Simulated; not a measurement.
Theory: DFT PBE, scalar-relativistic, plane waves, PAW. Settings: cutoff 420 eV, Γ-centred meshes spaced at most about 0.3 Å⁻¹, and about 0.25 Å⁻¹ or finer for metals (2π included), Gaussian smearing. No spin polarisation.

All energies are static (0 K, no zero-point motion).

Two forms of CaGaC₂N₂ were relaxed alike.

1.

Space group P-1 (No. 2). a = 3.692 Å, b = 3.704 Å, c = 9.935 Å, α = 80.09°, β = 80.26°, γ = 60.16°
```
atom  site  symmetry       x       y       z
  Ca    1g        -1  0.0000  0.5000  0.5000
  Ga    1a        -1  0.0000  0.0000  0.0000
   C    2i         1  0.7477  0.2335  0.2524
   N    2i         1  0.7039  0.2049  0.3756
```

2.

Space group C2/m (No. 12). a = 8.686 Å, b = 3.686 Å, c = 8.188 Å, α = 90.00°, β = 92.01°, γ = 90.00°
| atom | site | symmetry | x | y | z |
| --- | --- | --- | --- | --- | --- |
| Ca | 2a | 2/m | 0.0000 | 0.0000 | 0.0000 |
| Ga | 2d | 2/m | 0.0000 | 0.5000 | 0.5000 |
| C | 4i | m | 0.7359 | 0.0000 | 0.8491 |
| N | 4i | m | 0.5998 | 0.0000 | 0.8315 |

Question: Which would you expect to be lower, and how large is the difference?

Answer: Cell 1 is lower, by 7 meV/atom. Cell 1 has space group P-1 (No. 2), 19.3 Å³/atom and no gap on its mesh; cell 2 has space group C2/m (No. 12), 21.8 Å³/atom and no gap. The shortest distance is 1.20 Å (C–N) in cell 1 and 1.19 Å (C–N) in cell 2. The denser one is the lower, and pressure would at first widen the difference. Even the lower one lies +0.06 eV/atom against the reference forms of the elements (uncorrected), a margin that errors in the energy of the gaseous reference can exceed. In cell 1, Ca is surrounded by 6 N at 2.45–2.46 Å; Ga has 2 C at 2.66 Å; C is surrounded by 1 N at 1.20 Å and 1 Ga at 2.66 Å; N is surrounded by 1 C at 1.20 Å and 3 Ca at 2.45–2.46 Å. In cell 2, around Ca lie 4 N at 2.48 Å, 2 C at 2.57 Å and 4 C at 3.05 Å; Ga is surrounded by 2 N at 2.82 Å (long against the sum of covalent radii); C is surrounded by 1 N at 1.19 Å, 1 Ca at 2.57 Å and 2 Ca at 3.05 Å; N is surrounded by 1 C at 1.19 Å, 2 Ca at 2.48 Å and 1 Ga at 2.82 Å. Both come from invented guesses.

For metals, differences of a few meV/atom aren't resolved. No dispersion correction is applied, so the spacing and binding between layers, chains or molecules are poorly described (C2/m), and this can change margins and order among such cells. In P-1, C2/m an odd number of electrons in the primitive cell allows no gap without spin; a larger cell or a magnetic state could open one. A magnetic state wasn't ruled out in cells without spin, among them P-1, C2/m. Cells relaxed within their symmetry can be saddle points.
